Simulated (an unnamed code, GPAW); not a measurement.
## A Ag chain with two C atoms in line: relaxation, then transmission at several levels

Aim: the conductance of a Ag chain with two C atoms in line after relaxation, and whether geometry, basis or functional moves it most.

Main program and level: GPAW 26.7.0 and the unnamed code; unnamed-code plane waves; relaxation of the junction with the lead ends held, in the first sound run; inputs show where later runs differ.

### Step 1. Set-up

The cell holds 16 atoms: 14 Ag and 2 C. Its edges and angles: a = 9.000 Å, b = 9.000 Å, c = 39.688 Å, α = 90.0°, β = 90.0°, γ = 90.0°. Regions: left lead, 7 atoms (7 Ag); channel, 2 atoms (2 C); right lead, 7 atoms (7 Ag). Vacuum lies along a and b. The structure is stacked along c, and the current runs across the ab planes.

### Step 2. Relaxing the atoms

Transmission follows bond lengths closely, so the atoms between the held lead ends are relaxed first, from a slightly shaken start that lets symmetry break.

File input.yaml:

```yaml
crystal:
  lattice:
    - [9.0, 0.0, 0.0]
    - [0.0, 9.0, 0.0]
    - [0.0, 0.0, 39.6884]
  atoms:
    - { symbol: Ag, position: [0.5, 0.5, 0.0335110511] }
    - { symbol: Ag, position: [0.5, 0.5, 0.1005331533] }
    - { symbol: Ag, position: [0.5, 0.5, 0.1675552554] }
    - { symbol: Ag, position: [0.5, 0.5, 0.2345773576] }
    - { symbol: Ag, position: [0.5, 0.5, 0.3015994598] }
    - { symbol: Ag, position: [0.4980175877, 0.5021026116, 0.3694071977] }
    - { symbol: Ag, position: [0.5034364058, 0.506059487, 0.435352504] }
    - { symbol: C, position: [0.501813924, 0.4987792611, 0.482797355] }
    - { symbol: C, position: [0.4976538029, 0.5004538745, 0.5154338486] }
    - { symbol: Ag, position: [0.4993617633, 0.5037341669, 0.5647875337] }
    - { symbol: Ag, position: [0.5019078122, 0.5011504081, 0.6312459491] }
    - { symbol: Ag, position: [0.5, 0.5, 0.6984005402] }
    - { symbol: Ag, position: [0.5, 0.5, 0.7654226424] }
    - { symbol: Ag, position: [0.5, 0.5, 0.8324447446] }
    - { symbol: Ag, position: [0.5, 0.5, 0.8994668467] }
    - { symbol: Ag, position: [0.5, 0.5, 0.9664889489] }
kpoints:
  mp_grid: { grid: [1, 1, 2] }
hamiltonian:
  xc: pbe
scf:
  occupations: { method: fermi_dirac, width: 0.1 }
relax:
  f_tol: 0.03
  max_steps: 80
  constraints: [{ sites: [0, 1, 2, 3, 4, 11, 12, 13, 14, 15] }]
```

Command:

```console
dft run input.yaml --threads 4 --pin off --max-ram 8192MiB --backend cpu --events-out ev --progress --plain --runs-dir out
```

Numbers of over 12 decimals in the logs are rounded to 6 here.

Output:

```text
Engine: dft, x86_64-unknown-linux-gnu
Pseudopotentials: kind: paw
Pseudopotential: Ag, paw, valence charge 19, recommended cutoff 420 eV (normal), Ag.paw
Pseudopotential: C, paw, valence charge 4, recommended cutoff 420 eV (normal), C.paw
Functional definition: PBE
  parameter kappa = 0.804
  parameter beta = 0.066725
  exchange = pbe_x(kappa = kappa, mu = beta*pi^2/3)
  correlation = pbe_c(beta = beta)
Crystal: 16 atoms, lattice volume = 3214.760 Å³
Basis set: ecut = 420 eV, 62777 PW (Γ), exchange–correlation on 128×128×540 points (8 copies of the dense FFT grid, shifted against one another)
Bands: 165, of which v1, the nominal top of the filled ones, is band 137 counted from 1 (136 counted from 0)
Symmetry: 1 space group operations
Space group: P1 (ITA 1), of the structure as read, at distance tolerance 1.5e-4 Å
k-points: 2
Non-local potential: Ag, projectors of the file, l = 0: 3, l = 1: 2, l = 2: 2, l = 3: 1
Non-local potential: C, projectors of the file, l = 0: 2, l = 1: 2, l = 2: 1
PAW form: soft (Blöchl's): semilocal exchange-correlation on the pseudo side does not see the compensation charge
PAW one-centre angular grid: Ag, 590 points (default); XC on 64 Gauss nodes
PAW one-centre angular grid: C, 110 points (default); XC on 64 Gauss nodes
Initial density: superposition of atomic densities (neutral atoms: chi_scale 0, normalization atom), corrected by the library's trained network
Initial wavefunctions: pseudopotential atomic-orbital guess
Functional: x = pbe(κ = 0.804, μ = 0.219515), c = pbe(β = 0.066725)
SCF iter   1: F=—  HF=-106746.208227 eV  |F-HF|=—  |Δ(HF+E_count)|=         —  Δρ=2.72e-3  dr2=4.30e0  ethr=1.77e-3  ⟨swp⟩=7.5  Hψ=1337  notcnv=0  defer=18
preconditioner: auto → LDOS  [insulator: Δε(μ)=0.264 eV  Ē_g=6.449 eV  σ=0.100 eV  W_gap=0.58  n_scr=330 (ndim 8)  ℏωp=8.3 eV  f_vac=0.789  D(μ)=5.88/eV (n_scr^D=6)  ε∞_Penn≈2.7  β→1.0]
SCF iter   2: F=—  HF=-106747.034923 eV  |F-HF|=—  |Δ(HF+E_count)|=   8.27e-1  Δρ=1.27e-2  dr2=4.58e1  ethr=1.57e-3  ⟨swp⟩=3.0  Hψ=432  notcnv=0  defer=33  recentre
SCF iter   3: F=—  HF=-106746.049692 eV  |F-HF|=—  |Δ(HF+E_count)|=   9.85e-1  Δρ=2.16e-3  dr2=2.56e0  ethr=1.57e-3  ⟨swp⟩=3.0  Hψ=446  notcnv=0  defer=18
SCF iter   4: F=—  HF=-106745.927752 eV  |F-HF|=—  |Δ(HF+E_count)|=   1.22e-1  Δρ=1.18e-3  dr2=3.02e-1  ethr=9.33e-4  ⟨swp⟩=1.0  Hψ=380  notcnv=0  defer=21
SCF iter   5: F=—  HF=-106745.912459 eV  |F-HF|=—  |Δ(HF+E_count)|=   1.53e-2  Δρ=3.83e-4  dr2=3.54e-2  ethr=1.10e-4  ⟨swp⟩=1.0  Hψ=297  notcnv=0  defer=21
SCF iter   6: F=—  HF=-106745.911400 eV  |F-HF|=—  |Δ(HF+E_count)|=   1.06e-3  Δρ=1.46e-4  dr2=3.97e-3  ethr=1.29e-5  ⟨swp⟩=2.0  Hψ=420  notcnv=0  defer=21
SCF iter   7: F=—  HF=-106745.911892 eV  |F-HF|=—  |Δ(HF+E_count)|=   4.92e-4  Δρ=4.77e-5  dr2=1.08e-4  ethr=1.45e-6  ⟨swp⟩=2.0  Hψ=316  notcnv=0  defer=21
SCF iter   8: F=—  HF=-106745.911929 eV  |F-HF|=—  |Δ(HF+E_count)|=   3.76e-5  Δρ=2.41e-5  dr2=4.87e-5  ethr=3.93e-8  ⟨swp⟩=2.0  Hψ=565  notcnv=0  defer=24
SCF iter   9: F=-106745.911925 eV  HF=-106745.911931 eV  |F-HF|=6.33e-6  |Δ(HF+E_count)|=   1.75e-6  Δρ=9.86e-6  dr2=9.83e-6  ethr=8.21e-9  ⟨swp⟩=4.0  Hψ=1051  notcnv=0
SCF 1 converged in 9 iterations: F = -106745.911925 eV  dr2 = 9.83e-6
  greatest PAW one-centre occupation: 1.000 electrons in one spin orbital (limit 2), on the Ag atom at site 6 (counted from 0), in its partial waves of l = 0
relax step   1: F+E_penalty+E_count = -106745.91192483 eV  Δ(F+E_penalty+E_count) = +0.000e0 eV  max|allowed force component| = 4.875e0 eV/Å  Δτ_max = 0.0000 Å  (9 SCF iters, dr2 threshold 2.25e-5 eV, accepted)
Initial density: handed on by an earlier stage of this run
Initial wavefunctions: those handed on with the density
iter 1 solved again at ethr=3.10e-4 eV; its pass at ethr=3.10e-3 eV (dr2=8.49e-1 eV) is discarded
SCF iter   1: F=—  HF=-106746.165411 eV  |F-HF|=—  |Δ(HF+E_count)|=         —  Δρ=2.39e-3  dr2=8.71e-1  ethr=3.10e-4  ⟨swp⟩=1.0  Hψ=991  notcnv=0  defer=33
preconditioner: auto → LDOS  [insulator: Δε(μ)=0.256 eV  Ē_g=6.375 eV  σ=0.100 eV  W_gap=0.56  n_scr=330 (ndim 8)  ℏωp=8.3 eV  f_vac=0.791  D(μ)=6.51/eV (n_scr^D=6)  ε∞_Penn≈2.7  β→1.0]
SCF iter   2: F=—  HF=-106746.120661 eV  |F-HF|=—  |Δ(HF+E_count)|=   4.48e-2  Δρ=1.78e-3  dr2=2.22e-1  ethr=3.10e-4  ⟨swp⟩=2.0  Hψ=464  notcnv=0  defer=33
SCF iter   3: F=—  HF=-106746.103724 eV  |F-HF|=—  |Δ(HF+E_count)|=   1.69e-2  Δρ=5.88e-4  dr2=4.22e-2  ethr=8.10e-5  ⟨swp⟩=2.0  Hψ=624  notcnv=0  defer=33
SCF iter   4: F=—  HF=-106746.101164 eV  |F-HF|=—  |Δ(HF+E_count)|=   2.56e-3  Δρ=2.20e-4  dr2=5.58e-3  ethr=1.54e-5  ⟨swp⟩=1.0  Hψ=297  notcnv=0  defer=33
SCF iter   5: F=—  HF=-106746.100960 eV  |F-HF|=—  |Δ(HF+E_count)|=   2.04e-4  Δρ=8.77e-5  dr2=9.85e-4  ethr=2.04e-6  ⟨swp⟩=2.0  Hψ=456  notcnv=0  defer=33
SCF iter   6: F=—  HF=-106746.100941 eV  |F-HF|=—  |Δ(HF+E_count)|=   1.88e-5  Δρ=4.82e-5  dr2=1.56e-4  ethr=3.60e-7  ⟨swp⟩=1.5  Hψ=298  notcnv=0  defer=33
SCF iter   7: F=-106746.100939 eV  HF=-106746.100950 eV  |F-HF|=1.09e-5  |Δ(HF+E_count)|=   8.82e-6  Δρ=1.91e-5  dr2=2.01e-5  ethr=3.65e-8  ⟨swp⟩=3.0  Hψ=1187  notcnv=0
SCF 2 converged in 7 iterations: F = -106746.100939 eV  dr2 = 2.01e-5
relax step   2: F+E_penalty+E_count = -106746.10093886 eV  Δ(F+E_penalty+E_count) = -1.890e-1 eV  max|allowed force component| = 1.538e0 eV/Å  Δτ_max = 0.0918 Å  (7 SCF iters, dr2 threshold 1.00e-4 eV, accepted)
iter 1 solved again at ethr=9.39e-5 eV; its pass at ethr=3.10e-3 eV (dr2=2.57e-1 eV) is discarded
SCF iter   1: F=—  HF=-106746.173476 eV  |F-HF|=—  |Δ(HF+E_count)|=         —  Δρ=1.66e-3  dr2=2.80e-1  ethr=9.39e-5  ⟨swp⟩=1.5  Hψ=1062  notcnv=0  defer=33
preconditioner: auto → LDOS  [insulator: Δε(μ)=0.246 eV  Ē_g=6.350 eV  σ=0.100 eV  W_gap=0.54  n_scr=330 (ndim 8)  ℏωp=8.3 eV  f_vac=0.791  D(μ)=7.54/eV (n_scr^D=8)  ε∞_Penn≈2.7  β→1.0]
SCF iter   2: F=—  HF=-106746.153419 eV  |F-HF|=—  |Δ(HF+E_count)|=   2.01e-2  Δρ=8.46e-4  dr2=2.33e-2  ethr=9.39e-5  ⟨swp⟩=2.0  Hψ=459  notcnv=0  defer=33
SCF iter   3: F=—  HF=-106746.150087 eV  |F-HF|=—  |Δ(HF+E_count)|=   3.33e-3  Δρ=3.34e-4  dr2=6.90e-3  ethr=8.49e-6  ⟨swp⟩=3.0  Hψ=566  notcnv=0  defer=33
SCF iter   4: F=—  HF=-106746.149361 eV  |F-HF|=—  |Δ(HF+E_count)|=   7.26e-4  Δρ=1.27e-4  dr2=1.01e-3  ethr=2.52e-6  ⟨swp⟩=2.0  Hψ=485  notcnv=0  defer=33
SCF iter   5: F=—  HF=-106746.149311 eV  |F-HF|=—  |Δ(HF+E_count)|=   4.97e-5  Δρ=7.01e-5  dr2=2.69e-4  ethr=3.68e-7  ⟨swp⟩=2.0  Hψ=459  notcnv=0  defer=33
SCF iter   6: F=-106746.149296 eV  HF=-106746.149306 eV  |F-HF|=9.69e-6  |Δ(HF+E_count)|=   5.56e-6  Δρ=3.75e-5  dr2=6.77e-5  ethr=3.65e-8  ⟨swp⟩=3.0  Hψ=1228  notcnv=0
SCF 3 converged in 6 iterations: F = -106746.149296 eV  dr2 = 6.77e-5
relax step   3: F+E_penalty+E_count = -106746.14929592 eV  Δ(F+E_penalty+E_count) = -4.836e-2 eV  max|allowed force component| = 2.536e-1 eV/Å  Δτ_max = 0.1020 Å  (6 SCF iters, dr2 threshold 1.00e-4 eV, accepted)
[... from here on, the SCF cycles and remarks between the steps are left out ...]
relax step   4: F+E_penalty+E_count = -106746.22192112 eV  Δ(F+E_penalty+E_count) = -7.263e-2 eV  max|allowed force component| = 8.382e-1 eV/Å  Δτ_max = 0.1960 Å  (8 SCF iters, dr2 threshold 4.02e-6 eV, accepted)
relax step   5: F+E_penalty+E_count = -106746.30667657 eV  Δ(F+E_penalty+E_count) = -8.476e-2 eV  max|allowed force component| = 9.071e-1 eV/Å  Δτ_max = 0.1957 Å  (7 SCF iters, dr2 threshold 4.39e-5 eV, accepted)
relax step   6: F+E_penalty+E_count = -106746.36726465 eV  Δ(F+E_penalty+E_count) = -6.059e-2 eV  max|allowed force component| = 7.321e-2 eV/Å  Δτ_max = 0.1934 Å  (6 SCF iters, dr2 threshold 1.00e-4 eV, accepted)
relax step   7: F+E_penalty+E_count = -106746.37086535 eV  Δ(F+E_penalty+E_count) = -3.601e-3 eV  max|allowed force component| = 7.628e-2 eV/Å  Δτ_max = 0.0925 Å  (9 SCF iters, accepted)
relax step   8: F+E_penalty+E_count = -106746.37476330 eV  Δ(F+E_penalty+E_count) = -3.898e-3 eV  max|allowed force component| = 3.272e-2 eV/Å  Δτ_max = 0.0811 Å  (9 SCF iters, accepted)
relax step   9: F+E_penalty+E_count = -106746.37552520 eV  Δ(F+E_penalty+E_count) = -7.619e-4 eV  max|allowed force component| = 8.635e-2 eV/Å  Δτ_max = 0.0506 Å  (9 SCF iters, accepted)
relax step  10: F+E_penalty+E_count = -106746.37586617 eV  Δ(F+E_penalty+E_count) = -3.410e-4 eV  max|allowed force component| = 1.588e-2 eV/Å  Δτ_max = 0.0358 Å  (7 SCF iters, dr2 threshold 1.37e-6 eV, accepted)
iter 1 solved again at ethr=1.67e-10 eV; its pass at ethr=3.10e-3 eV (dr2=4.57e-7 eV) is discarded
SCF iter   1: F=—  HF=-106746.375786 eV  |F-HF|=—  |Δ(HF+E_count)|=         —  Δρ=3.32e-6  dr2=4.55e-7  ethr=1.67e-10  ⟨swp⟩=2.0  Hψ=778  notcnv=0  defer=29
SCF iter   2: F=—  HF=-106746.375866 eV  |F-HF|=—  |Δ(HF+E_count)|=   8.08e-5  Δρ=2.96e-6  dr2=3.04e-7  ethr=1.66e-10  ⟨swp⟩=2.0  Hψ=572  notcnv=0  defer=29
SCF iter   3: F=-106746.375866 eV  HF=-106746.375866 eV  |F-HF|=3.16e-8  |Δ(HF+E_count)|=   3.89e-8  Δρ=1.49e-6  dr2=8.93e-8  ethr=3.65e-11  ⟨swp⟩=3.0  Hψ=1197  notcnv=0
SCF 11 converged in 3 iterations: F = -106746.375866 eV  dr2 = 8.93e-8
relax step  11: F+E_penalty+E_count = -106746.37586640 eV  Δ(F+E_penalty+E_count) = -2.303e-7 eV  max|allowed force component| = 1.668e-2 eV/Å  Δτ_max = 0.0000 Å  (3 SCF iters, accepted)
SCF converged after 3 iterations
Free energy (F): -106746.375866 eV
Harris-Foulkes:  -106746.375866 eV  (|F-HF|=3.16e-8)
Internal energy: -106746.107521 eV  (E = F + TS)
E sigma→0 (E₀):  -106746.241694 eV
Entropy (-TS):   -0.268346 eV (-16.772 meV/atom)
Fermi energy:    -3.536860 eV
--- Per-component energies (eV) ---
  E_band       = -8467.235023
  E_kinetic    = 7563.860179
  E_local      = -96810.996893  (includes V_loc(G=0)·N_el)
  E_nonlocal   = 1200.264151
  E_hartree    = 44384.709608
  E_xc         = -2650.678070
  E_vxc        = -3358.530595  (∫ρ·V_xc dr)
  E_paw        = -54858.337244  (= ΣΔE_a)
  E_vpaw       = -5831.217167  (= ΣTr[D̂ρ^β])
  E_aug_tail   = 0.004414  (compensation charges beyond the density's cutoff)
  E_ewald      = -5574.933666
  E_smearing   = -0.268346  (= −TS)
  E_closure    = -0.000000  (closes the sum)
  Σ components = -106746.375866   (vs F -106746.375866, Δ=0.00e0)
--- Forces (eV/Å), atoms counted from 1 ---
  atom   1  Ag    -0.00013012    -0.00013758     0.02890813
  atom   2  Ag     0.00058328     0.00044400    -0.03569825
  atom   3  Ag     0.00397279     0.00304078     0.05112350
  atom   4  Ag    -0.02335602    -0.01736567    -0.07152483
  atom   5  Ag     0.02325071     0.01468667     0.37673294
  atom   6  Ag     0.00203908     0.00083131    -0.00160374
  atom   7  Ag    -0.00175774    -0.00085403     0.00557906
  atom   8  C     -0.00399673    -0.00029712     0.01328608
  atom   9  C      0.00596215    -0.00019902    -0.01667644
  atom  10  Ag    -0.00256200    -0.00195640    -0.00327309
  atom  11  Ag    -0.00099733    -0.00121247     0.00386349
  atom  12  Ag    -0.01924452     0.01970222    -0.37735996
  atom  13  Ag     0.02010369    -0.02056486     0.07118945
  atom  14  Ag    -0.00342308     0.00352502    -0.05092654
  atom  15  Ag    -0.00050068     0.00052230     0.03559937
  atom  16  Ag     0.00010599    -0.00015250    -0.02887755
  max |Σ_I F_I| component: 3.42e-4 eV/Å
--- Relaxed structure (11 steps of the walk, 11 accepted, 0 SCFs on fresh bases) ---
  F+E_penalty+E_count = -106746.37586640 eV   max|allowed force component| = 1.668e-2 eV/Å
  atoms:
    - { symbol: Ag, position: [0.5, 0.5, 0.0335110511] }
    - { symbol: Ag, position: [0.5, 0.5, 0.1005331533] }
    - { symbol: Ag, position: [0.5, 0.5, 0.1675552554] }
    - { symbol: Ag, position: [0.5, 0.5, 0.2345773576] }
    - { symbol: Ag, position: [0.5, 0.5, 0.3015994598] }
    - { symbol: Ag, position: [0.437941, 0.453833, 0.367599] }
    - { symbol: Ag, position: [0.530072, 0.518878, 0.433456] }
    - { symbol: C, position: [0.508076, 0.505415, 0.484224] }
    - { symbol: C, position: [0.494648, 0.506998, 0.515618] }
    - { symbol: Ag, position: [0.476047, 0.525469, 0.566368] }
    - { symbol: Ag, position: [0.553417, 0.445147, 0.632336] }
    - { symbol: Ag, position: [0.5, 0.5, 0.6984005402] }
    - { symbol: Ag, position: [0.5, 0.5, 0.7654226424] }
    - { symbol: Ag, position: [0.5, 0.5, 0.8324447446] }
    - { symbol: Ag, position: [0.5, 0.5, 0.899467] }
    - { symbol: Ag, position: [0.5, 0.5, 0.9664889489] }
```

Run time: 65 s. Hardware: 4 threads of AMD EPYC 9R45, shared host; peak memory 4.5 GiB; 4 min of CPU time.

Relaxation path:

| step | energy less that of the first step (eV) | largest force component (eV/Å) |
| --- | --- | --- |
| 1 | 0.0000 | 4.8750 |
| 2 | -0.1890 | 1.5377 |
| 3 | -0.2374 | 0.2536 |
| 4 | -0.3100 | 0.8382 |
| 5 | -0.3948 | 0.9071 |
| 6 | -0.4553 | 0.0732 |
| 7 | -0.4589 | 0.0763 |
| 8 | -0.4628 | 0.0327 |
| 9 | -0.4636 | 0.0864 |
| 10 | -0.4639 | 0.0159 |
| 11 | -0.4639 | 0.0167 |

The atoms that moved most (Å):

| atom | dx | dy | dz | length |
| --- | --- | --- | --- | --- |
| Ag6 | -0.541 | -0.434 | -0.072 | 0.697 |
| Ag11 | 0.464 | -0.504 | 0.043 | 0.686 |
| Ag10 | -0.210 | 0.196 | 0.063 | 0.294 |
| Ag7 | 0.240 | 0.115 | -0.075 | 0.276 |
| C8 | 0.056 | 0.060 | 0.057 | 0.100 |
| C9 | -0.027 | 0.059 | 0.007 | 0.065 |

Numbers from this step:

- free energy: -106746.3759 eV
- smearing term TS: 0.2683 eV
- symmetry operations: 1

The relaxation lowered the energy of the cell by 0.464 eV.

[end of part 1 of 4]

[Logs are printed without paths, hosts, clocks, repeated set-up lines and the standing remarks that a program may print on its own settings, such as how far it seeks lower states.]

[Hosts, paths, dates, database ids (printed as entryN), source tags and the programs' standing remarks are cut or masked in the printed files.]
